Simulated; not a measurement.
# CdCl2 (CdCl2 (3R octahedral) bulk): the dielectric function from several functionals, part 3 of 4

Aim: the dielectric function of CdCl2 (CdCl2 (3R octahedral) bulk) in the independent-particle picture, and how it depends on the functional and on the gap. Plan: HSE06 for the gap; optics with PBE on 6×6×6; optics with r2SCAN on 6×6×6; optics with PBE and scissors to the HSE06 gap on 6×6×6; optics with PBE with spin-orbit coupling on 6×6×6.

Plane waves, PAW; no local fields, no excitons. Earlier steps stand in the parts before.

## (4) Optics, r2SCAN

Input file input.yaml:

```yaml
crystal:
  lattice:
    - [1.9160779113, 1.1062480978, 5.8236454018]
    - [-1.9160779113, 1.1062480978, 5.8236454018]
    - [0.0, -2.2124961957, 5.8236454017]
  atoms:
    - { symbol: Cd, position: [0.0, 0.0, 0.0] }
    - { symbol: Cl, position: [0.2511434612, 0.2511434612, 0.2511434612] }
    - { symbol: Cl, position: [0.7488565388, 0.7488565388, 0.7488565388] }
kpoints:
  mp_grid: { grid: [6, 6, 6] }
hamiltonian:
  xc: r2scan
scf:
  occupations: { method: fixed }
output:
  optics:
    e_range: [0, 17]
    de: 0.05
    sigma: 0.1
    bands: { spectra_wanted_up_to: 17 }
```

On the command line:

```bash
dft run input.yaml --threads 4 --pin off --max-ram 3686MiB --backend cpu --events-out ev --progress --plain --runs-dir out
```

What it wrote:

```text
Warning: RAYON_NUM_THREADS=4 ignored (pool sized by the plan → 4); use --threads N
basis.fft_grid_basis auto: the FFT boxes are laid along the combinations [[1, 0, -1], [0, 1, -1], [0, 0, 1]] of the cell's own vectors, 3.832, 3.832 and 6.230 Å long. The dense box has 30×30×48 points. Along the cell's own vectors, as sized, it would have 48×48×48, 2.56 times as many. Of the 12 symmetry operations that the crystal satisfies within crystal.symmetry.tolerance (time reversal apart; of a slab, those that keep its plane) the dense box along the cell's own vectors carries 12, and the one as laid loses 8 of those. basis.fft_grid_basis: typed keeps the cell's own vectors: state it where this run's energies or levels are differenced outside the engine with another run's, or held beside a run that keeps those vectors.
Engine: dft, aarch64-unknown-linux-gnu
Pseudopotentials: kind: paw
Pseudopotential: Cd, paw, valence charge 20, recommended cutoff 500 eV (meta_gga), Cd.paw
Pseudopotential: Cl, paw, valence charge 7, recommended cutoff 500 eV (meta_gga), Cl.paw
Functional definition: r2SCAN
  parameter k0 = 0.174
  parameter k1 = 0.065
  parameter a1 = 4.9479
  exchange = r2scan_x(k0 = k0, k1 = k1, a1 = a1)
  correlation = r2scan_c
Crystal: 3 atoms, lattice volume = 74.065 Å³
Basis set: ecut = 500 eV, 1845 PW (Γ), FFT grids on a1−a3, a2−a3, a3, exchange–correlation on 120×120×192 points (64 copies of the dense FFT grid, shifted against one another)
Bands: 21, of which v1, the nominal top of the filled ones, is band 17 counted from 1 (16 counted from 0)
Symmetry: 12 space group operations
Space group: R-3m (ITA 166), of the structure as read, at distance tolerance 4.2e-5 Å
k-points: 32 of 216
Non-local potential: Cd, projectors of the file, l = 0: 3, l = 1: 2, l = 2: 2, l = 3: 1
Non-local potential: Cl, projectors of the file, l = 0: 2, l = 1: 2, l = 2: 2
PAW form: soft (Blöchl's): semilocal exchange-correlation on the pseudo side does not see the compensation charge
PAW frozen core: Cd, regenerated for the run's functional (the file was generated under x = pbe(κ = 0.804, μ = 0.2195149727645171), c = pbe(β = 0.06672455060314922))
PAW frozen core: Cl, regenerated for the run's functional (the file was generated under x = pbe(κ = 0.804, μ = 0.2195149727645171), c = pbe(β = 0.06672455060314922))
PAW one-centre angular grid: Cd, 590 points (default); XC on 160 Gauss nodes
PAW one-centre angular grid: Cl, 302 points (default); XC on 160 Gauss nodes
Initial density: superposition of atomic densities (neutral atoms: chi_scale 0, normalization atom), corrected by the library's trained network
Initial wavefunctions: pseudopotential atomic-orbital guess
Functional: x = r2scan, c = r2scan; τ floored in thin density (d = 2e-4 eV/Å³)
SCF iter   1: F=—  HF=-10439.324190 eV  |F-HF|=—  |Δ(HF+E_count)|=         —  Δρ=5.90e-3  dr2=1.46e-2  dr2_τ=2.24e-2  ethr=1.77e-3  ⟨swp⟩=4.9  Hψ=2672  notcnv=0  defer=62
preconditioner: auto → Resta (q_TF=auto, 2.396 Å⁻¹)  ε∞=3.6  [insulator: Δε(μ)=4.140 eV  Ē_g=13.608 eV  n_scr=22 (ndim 8)  ℏωp=22.0 eV  f_vac=0.127  ε∞_Penn≈3.6]
SCF iter   2: F=—  HF=-10439.337998 eV  |F-HF|=—  |Δ(HF+E_count)|=   1.38e-2  Δρ=3.41e-3  dr2=5.10e-3  dr2_τ=5.62e-4  ethr=4.30e-5  ⟨swp⟩=2.4  Hψ=1246  notcnv=0  defer=64
SCF iter   3: F=—  HF=-10439.338584 eV  |F-HF|=—  |Δ(HF+E_count)|=   5.86e-4  Δρ=3.58e-4  dr2=8.35e-5  dr2_τ=2.20e-5  ethr=1.50e-5  ⟨swp⟩=2.3  Hψ=1016  notcnv=0  defer=64
SCF iter   4: F=—  HF=-10439.338618 eV  |F-HF|=—  |Δ(HF+E_count)|=   3.36e-5  Δρ=1.16e-4  dr2=1.05e-5  dr2_τ=5.48e-7  ethr=2.46e-7  ⟨swp⟩=2.3  Hψ=1245  notcnv=0  defer=62
SCF iter   5: F=—  HF=-10439.338596 eV  |F-HF|=—  |Δ(HF+E_count)|=   2.14e-5  Δρ=4.02e-5  dr2=1.08e-6  dr2_τ=6.66e-8  ethr=3.07e-8  ⟨swp⟩=2.0  Hψ=1024  notcnv=0
SCF iter   6: F=—  HF=-10439.338604 eV  |F-HF|=—  |Δ(HF+E_count)|=   7.44e-6  Δρ=8.87e-6  dr2=8.01e-8  dr2_τ=6.31e-9  ethr=3.18e-9  ⟨swp⟩=2.1  Hψ=1047  notcnv=0
SCF iter   7: F=—  HF=-10439.338604 eV  |F-HF|=—  |Δ(HF+E_count)|=   1.06e-7  Δρ=2.63e-6  dr2=5.59e-9  dr2_τ=7.70e-10  ethr=2.36e-10  ⟨swp⟩=2.0  Hψ=1088  notcnv=0
SCF iter   8: F=—  HF=-10439.338604 eV  |F-HF|=—  |Δ(HF+E_count)|=   9.50e-9  Δρ=6.96e-7  dr2=2.82e-10  dr2_τ=1.39e-11  ethr=1.64e-11  ⟨swp⟩=2.0  Hψ=1055  notcnv=0
SCF iter   9: F=—  HF=-10439.338604 eV  |F-HF|=—  |Δ(HF+E_count)|=  3.89e-10  Δρ=1.34e-7  dr2=1.17e-11  dr2_τ=4.52e-13  ethr=1.00e-12  ⟨swp⟩=2.2  Hψ=1115  notcnv=0
SCF iter  10: F=-10439.338604 eV  HF=-10439.338604 eV  |F-HF|=0.00e0  |Δ(HF+E_count)|=  2.18e-11  Δρ=2.22e-8  dr2=4.31e-13  dr2_τ=1.87e-14  ethr=1.00e-12  ⟨swp⟩=3.8  Hψ=2075  notcnv=0
SCF 1 converged in 10 iterations: F = -10439.338604 eV  dr2 = 4.31e-13
NSCF: frozen V_eff on 32 k-points
Optics k sum: 0 of 32 k-points
[...]
NSCF: frozen V_eff on 1 k-points
NSCF: frozen V_eff on 1 k-points
NSCF: frozen V_eff on 1 k-points
output.optics: what the bands over the 44 summed would add to eps1, eps2 and the energy-loss function is held between a lower and an upper bound (7 Lanczos steps). eps1, eps2 and their loss function (loss_summed_bands) are given on every row as the summed bands alone make them. Along an axis, on a row where the two bounds hold the loss function to about 1 % of the greater of itself and 0.5 % of |1/eps|, its cell (loss_completed) is given, with the completed eps1 and eps2 that it is formed of (a cell that is left empty reads nan in the table and null in the record). The two bounds hold it so along every axis on all 341 rows up to 17.000 eV. The run works to bound the rows up to 17.000 eV and no higher ones: a peak of the loss function over that energy may be left empty with no warning. To have the run work for it, set output.optics.bands.spectra_wanted_up_to to a higher energy. perfect_screening_sum, loss_f_sum_n_eff and, beside carriers, perfect_screening_limit are those of loss_summed_bands: over the bounded function the two sums would run over rows that are not all bounded, and lack what the bands left out lay past the top of the energy grid. Bounded is said of the bands left out alone, which are those that the basis at basis.ecutwfc holds: it says nothing of that cutoff, of the k-point mesh, of what the sum inside its cells errs by (eps2_relative_error), of the factors of all_electron_strengths, nor of how far the SCF is converged. The bands left out are taken at the k-points, and what their mean over the points' cells stands off that by is in neither bound: the run's estimate of it, which the test of a row counts in, is 0.05 % of |eps| at the most among the values given; where the mean stood off by over 0.5 % the points' spread read 0.1 to 3 times that
SCF converged after 10 iterations
Free energy (F): -10439.338604 eV
Harris-Foulkes:  -10439.338604 eV  (|F-HF|=0.00e0)
Internal energy: -10439.338604 eV  (E = F + TS)
E sigma→0 (E₀):  -10439.338604 eV
Fermi energy:    3.621703 eV
--- Per-component energies (eV) ---
  E_band       = -598.216554
  E_kinetic    = 826.942668
  E_local      = -5003.008907  (includes V_loc(G=0)·N_el)
  E_nonlocal   = 93.522749
  E_hartree    = 2261.051245
  E_xc         = -375.871843
  E_vxc        = -513.660088  (∫ρ·V_xc dr)
  E_paw        = -5441.202190  (= ΣΔE_a)
  E_vpaw       = -555.075425  (= ΣTr[D̂ρ^β])
  E_aug_tail   = 0.000081  (compensation charges beyond the density's cutoff)
  E_vtau       = 30.959913  (kinetic-family band-sum trace: ∫τ·v_τ [+ j·A + Jᵃ·Aᵃ] dr)
  E_ewald      = -2799.934822
  E_core_change = -0.837584  (= ΣΔE_core)
  E_smearing   = -0.000000  (= −TS)
  E_closure    = 0.000000  (closes the sum)
  Σ components = -10439.338604   (vs F -10439.338604, Δ=0.00e0)
--- Band table (eV; the first three rows and the last of 32) ---
  k-point 0: bands = ["-99.2571", "-59.4389", "-59.4388", "-59.4388", "-10.7613", "-10.0067", "-3.1408", "-3.1408", "-2.9630", "-2.7022", "-2.7022", "0.5765", "2.9517", "2.9517", "3.3972", "3.4056", "3.4056", "7.7871", "10.4098", "13.3758", "13.3758"]
  k-point 1: bands = ["-99.2571", "-59.4391", "-59.4389", "-59.4388", "-10.6373", "-10.0185", "-3.0911", "-3.0543", "-2.8846", "-2.7266", "-2.7043", "0.6411", "2.2434", "2.7577", "2.7874", "3.3535", "3.4211", "8.6115", "11.2456", "12.4277", "13.8204"]
  k-point 2: bands = ["-99.2571", "-59.4399", "-59.4391", "-59.4388", "-10.3632", "-10.0500", "-3.0369", "-2.9545", "-2.7589", "-2.6684", "-2.6484", "0.6045", "1.3754", "2.0021", "2.3426", "3.1980", "3.2920", "9.3243", "11.6098", "13.3275", "14.3224"]
  k-point 31: bands = ["-99.2571", "-59.4389", "-59.4388", "-59.4388", "-10.5857", "-10.2206", "-3.1371", "-3.1371", "-2.9055", "-2.7018", "-2.7018", "1.2229", "2.2337", "2.8222", "2.8222", "3.5253", "3.5253", "8.8725", "10.5212", "13.7073", "13.7073"]
```

Wall time 31 s (4 threads of Arm Neoverse V1, shared host); peak memory 0.96 GiB.

From the head of optics.tsv:

```
# eps_inf(xx yy zz) = 3.636817 3.636817 3.474576
# eps_inf_bands = all
# eps_inf_summed_bands(xx yy zz) = 3.543357 3.543357 3.380433
# eps_inf_completed(xx yy zz) = 3.636817 3.636817 3.474576
# eps2_relative_error = 0.0011
# eps_inf_relative_error = 0.0041
# f_sum_n_eff(xx yy zz) = 17.944174 17.944174 17.902348 of n_electrons = 34.000000
# n_bands = 44
# n_bands_set_by = photon_energy
# valid_up_to_ev = 26.689988
# least_direct_gap_ev = 4.381531e0 at k(fractional) = 0.000000 0.000000 0.000000, k_point = 0, channel = 0, bands = 16 17 (counted from 0)
```

The dielectric function from optics.tsv (yy equals xx), one row in 17 (narrow peaks fall between the rows):

```
E (eV)  ε₂ xx  ε₂ zz  ε₁ xx  ε₁ zz
  4.20   0.00   0.00   4.51   4.39
  5.05   0.66   0.85   5.57   4.84
  5.90   1.70   1.17   5.95   4.93
  6.75   3.28   3.25   7.83   3.22
  7.60   5.38   3.30   3.98   4.31
  8.45   4.93   3.11  -0.76   1.28
  9.30   2.23   2.46   1.54   2.81
 10.15   3.69   5.11   3.34   3.01
 11.00   3.62   4.23   1.36  -1.40
 11.85   4.31   2.12  -0.53  -0.04
 12.70   2.30   2.54  -0.15   0.62
 13.55   2.35   2.46  -0.27   0.08
 14.40   1.70   2.25  -0.39  -0.25
 15.25   1.43   1.52  -0.04  -0.36
 16.10   1.46   1.44   0.00  -0.02
 16.95   1.27   1.23  -0.30  -0.27
```

Tallest peaks of ε₂ (mean of the periodic axes): 5.3 at 7.00 eV, 6.3 at 8.30 eV, 5.4 at 10.40 eV.

## (5) Optics, PBE + 1.41 eV scissors

The scissors of 1.405 eV comes from the difference of HSE06 and PBE direct gaps in separate runs.

input.yaml: that of step 4 with these lines changed.

```diff
@@ -12,3 +12,3 @@
 hamiltonian:
-  xc: r2scan
+  xc: pbe
 scf:
@@ -21 +21,2 @@
     bands: { spectra_wanted_up_to: 17 }
+    scissors: 1.405
```

On the command line:

```bash
dft run input.yaml --threads 4 --pin off --max-ram 3686MiB --backend cpu --events-out ev --progress --plain --runs-dir out
```

What it wrote:

```text
Warning: RAYON_NUM_THREADS=4 ignored (pool sized by the plan → 4); use --threads N
basis.fft_grid_basis auto: the FFT boxes are laid along the combinations [[1, 0, -1], [0, 1, -1], [0, 0, 1]] of the cell's own vectors, 3.832, 3.832 and 6.230 Å long. The dense box has 27×27×45 points. Along the cell's own vectors, as sized, it would have 45×45×45, 2.78 times as many. Of the 12 symmetry operations that the crystal satisfies within crystal.symmetry.tolerance (time reversal apart; of a slab, those that keep its plane) the dense box along the cell's own vectors carries 12, and the one as laid loses 8 of those. basis.fft_grid_basis: typed keeps the cell's own vectors: state it where this run's energies or levels are differenced outside the engine with another run's, or held beside a run that keeps those vectors.
[... 9 set-up lines as earlier in the session ...]
Crystal: 3 atoms, lattice volume = 74.065 Å³
Basis set: ecut = 420 eV, 1453 PW (Γ), FFT grids on a1−a3, a2−a3, a3
Bands: 21, of which v1, the nominal top of the filled ones, is band 17 counted from 1 (16 counted from 0)
[... 2 set-up lines as earlier in the session ...]
k-points: 32 of 216
[... 8 set-up lines as earlier in the session ...]
SCF iter   1: F=—  HF=-10416.708713 eV  |F-HF|=—  |Δ(HF+E_count)|=         —  Δρ=3.77e-4  dr2=3.72e-5  ethr=1.77e-3  ⟨swp⟩=5.0  Hψ=2630  notcnv=0  defer=64
preconditioner: auto → Resta (q_TF=auto, 2.396 Å⁻¹)  ε∞=4.0  [insulator: Δε(μ)=3.522 eV  Ē_g=12.767 eV  n_scr=22 (ndim 8)  ℏωp=22.0 eV  f_vac=0.126  ε∞_Penn≈4.0]
SCF iter   2: F=—  HF=-10416.709394 eV  |F-HF|=—  |Δ(HF+E_count)|=   6.81e-4  Δρ=2.52e-4  dr2=2.08e-5  ethr=1.09e-7  ⟨swp⟩=3.0  Hψ=1806  notcnv=0  defer=64
SCF iter   3: F=—  HF=-10416.709424 eV  |F-HF|=—  |Δ(HF+E_count)|=   2.99e-5  Δρ=1.12e-4  dr2=3.45e-6  ethr=6.11e-8  ⟨swp⟩=2.0  Hψ=858  notcnv=0  defer=64
SCF iter   4: F=—  HF=-10416.709439 eV  |F-HF|=—  |Δ(HF+E_count)|=   1.50e-5  Δρ=1.28e-5  dr2=1.24e-7  ethr=1.02e-8  ⟨swp⟩=2.0  Hψ=1088  notcnv=0  defer=7
SCF iter   5: F=—  HF=-10416.709439 eV  |F-HF|=—  |Δ(HF+E_count)|=   6.67e-8  Δρ=5.58e-6  dr2=1.75e-8  ethr=3.65e-10  ⟨swp⟩=2.0  Hψ=863  notcnv=0  defer=9
SCF iter   6: F=—  HF=-10416.709439 eV  |F-HF|=—  |Δ(HF+E_count)|=   5.74e-9  Δρ=1.92e-6  dr2=3.13e-9  ethr=5.14e-11  ⟨swp⟩=2.0  Hψ=1118  notcnv=0  defer=10
SCF iter   7: F=—  HF=-10416.709439 eV  |F-HF|=—  |Δ(HF+E_count)|=   1.50e-9  Δρ=4.83e-7  dr2=1.86e-10  ethr=9.21e-12  ⟨swp⟩=2.9  Hψ=1076  notcnv=0  defer=10
SCF iter   8: F=-10416.709439 eV  HF=-10416.709439 eV  |F-HF|=3.64e-12  |Δ(HF+E_count)|=  9.28e-11  Δρ=8.75e-8  dr2=5.43e-12  ethr=1.00e-12  ⟨swp⟩=4.8  Hψ=2878  notcnv=0
SCF 1 converged in 8 iterations: F = -10416.709439 eV  dr2 = 5.43e-12
NSCF: frozen V_eff on 32 k-points
Optics k sum: 0 of 32 k-points
[...]
NSCF: frozen V_eff on 1 k-points
NSCF: frozen V_eff on 1 k-points
NSCF: frozen V_eff on 1 k-points
output.optics: what the bands over the 42 summed would add to eps1, eps2 and the energy-loss function is held between a lower and an upper bound (7 Lanczos steps). eps1, eps2 and their loss function (loss_summed_bands) are given on every row as the summed bands alone make them. Along an axis, on a row where the two bounds hold the loss function to about 1 % of the greater of itself and 0.5 % of |1/eps|, its cell (loss_completed) is given, with the completed eps1 and eps2 that it is formed of (a cell that is left empty reads nan in the table and null in the record). The two bounds hold it so along every axis on all 341 rows up to 17.000 eV. The run works to bound the rows up to 17.000 eV and no higher ones: a peak of the loss function over that energy may be left empty with no warning. To have the run work for it, set output.optics.bands.spectra_wanted_up_to to a higher energy. perfect_screening_sum, loss_f_sum_n_eff and, beside carriers, perfect_screening_limit are those of loss_summed_bands: over the bounded function the two sums would run over rows that are not all bounded, and lack what the bands left out lay past the top of the energy grid. Bounded is said of the bands left out alone, which are those that the basis at basis.ecutwfc holds: it says nothing of that cutoff, of the k-point mesh, of what the sum inside its cells errs by (eps2_relative_error), of the factors of all_electron_strengths, nor of how far the SCF is converged. The bands left out are taken at the k-points, and what their mean over the points' cells stands off that by is in neither bound: the run's estimate of it, which the test of a row counts in, is 0.03 % of |eps| at the most among the values given; where the mean stood off by over 0.5 % the points' spread read 0.1 to 3 times that
SCF converged after 8 iterations
Free energy (F): -10416.709439 eV
Harris-Foulkes:  -10416.709439 eV  (|F-HF|=3.64e-12)
Internal energy: -10416.709439 eV  (E = F + TS)
E sigma→0 (E₀):  -10416.709439 eV
Fermi energy:    4.012626 eV
--- Per-component energies (eV) ---
  E_band       = -564.334224
  E_kinetic    = 827.143443
  E_local      = -5002.489753  (includes V_loc(G=0)·N_el)
  E_nonlocal   = 92.556521
  E_hartree    = 2259.974504
  E_xc         = -390.301879
  E_vxc        = -464.768016  (∫ρ·V_xc dr)
  E_paw        = -5403.657647  (= ΣΔE_a)
  E_vpaw       = -536.725607  (= ΣTr[D̂ρ^β])
  E_aug_tail   = 0.000194  (compensation charges beyond the density's cutoff)
  E_ewald      = -2799.934822
  E_smearing   = -0.000000  (= −TS)
  E_closure    = -0.000000  (closes the sum)
  Σ components = -10416.709439   (vs F -10416.709439, Δ=0.00e0)
--- Band table (eV; the first three rows and the last of 32) ---
  k-point 0: bands = ["-96.1468", "-57.2345", "-57.2323", "-57.2323", "-9.8036", "-9.0569", "-2.5513", "-2.5513", "-2.3838", "-2.1158", "-2.1158", "0.9578", "3.3510", "3.3510", "3.7846", "3.8056", "3.8056", "7.5341", "10.1873", "13.0540", "13.0540"]
  k-point 1: bands = ["-96.1467", "-57.2345", "-57.2327", "-57.2324", "-9.6807", "-9.0685", "-2.5015", "-2.4676", "-2.3030", "-2.1413", "-2.1165", "1.0065", "2.6439", "3.1601", "3.1821", "3.7525", "3.8121", "8.3605", "11.0022", "12.1562", "13.4653"]
  k-point 2: bands = ["-96.1467", "-57.2344", "-57.2334", "-57.2326", "-9.4085", "-9.0991", "-2.4472", "-2.3732", "-2.1753", "-2.0849", "-2.0574", "0.9503", "1.7919", "2.4155", "2.7487", "3.5912", "3.6917", "9.0787", "11.3560", "12.9967", "14.0083"]
  k-point 31: bands = ["-96.1468", "-57.2345", "-57.2323", "-57.2323", "-9.6345", "-9.2646", "-2.5477", "-2.5477", "-2.3240", "-2.1153", "-2.1153", "1.5416", "2.6452", "3.2243", "3.2243", "3.9228", "3.9228", "8.6399", "10.2586", "13.3609", "13.3609"]
```

It took 19 s on 4 threads of Arm Neoverse V1, shared host; peak memory 0.79 GiB.

From the head of optics.tsv:

```
# eps_inf(xx yy zz) = 3.562523 3.562523 3.412334
# eps_inf_bands = all
# eps_inf_summed_bands(xx yy zz) = 3.460506 3.460506 3.310440
# eps_inf_completed(xx yy zz) = 3.562523 3.562523 3.412334
# eps2_relative_error = 0.0011
# eps_inf_relative_error = 0.0040
# f_sum_n_eff(xx yy zz) = 16.704178 16.704178 16.690012 of n_electrons = 34.000000
# n_bands = 42
# n_bands_set_by = photon_energy
# valid_up_to_ev = 25.804726
# least_direct_gap_ev = 3.728478e0 at k(fractional) = 0.000000 0.000000 0.000000, k_point = 0, channel = 0, bands = 16 17 (counted from 0)
```

The dielectric function from optics.tsv (yy equals xx), one row in 16 (narrow peaks fall between the rows):

```csv
E (eV),ε₂ xx,ε₂ zz,ε₁ xx,ε₁ zz
4.95,0.00,0.00,4.63,4.53
5.75,0.67,0.95,5.79,5.01
6.55,1.79,1.48,6.03,4.86
7.35,2.79,5.07,6.60,4.11
8.15,5.41,3.35,4.05,4.72
8.95,7.09,5.62,1.59,3.52
9.75,2.64,3.83,0.52,2.43
10.55,2.80,4.92,2.24,3.27
11.35,4.08,5.98,0.36,-0.29
12.15,4.26,2.79,0.29,-0.83
12.95,3.02,2.66,-1.25,-0.03
13.75,2.27,2.95,-0.77,-0.20
14.55,1.84,1.92,-0.44,-0.13
15.35,1.55,2.09,-0.40,-0.57
16.15,1.47,1.40,-0.17,-0.40
16.95,1.57,1.59,-0.25,-0.18
```

Tallest peaks of ε₂ (mean of the periodic axes): 5.8 at 7.80 eV, 6.9 at 9.05 eV, 5.9 at 11.10 eV.

[end of part 3 of 4]
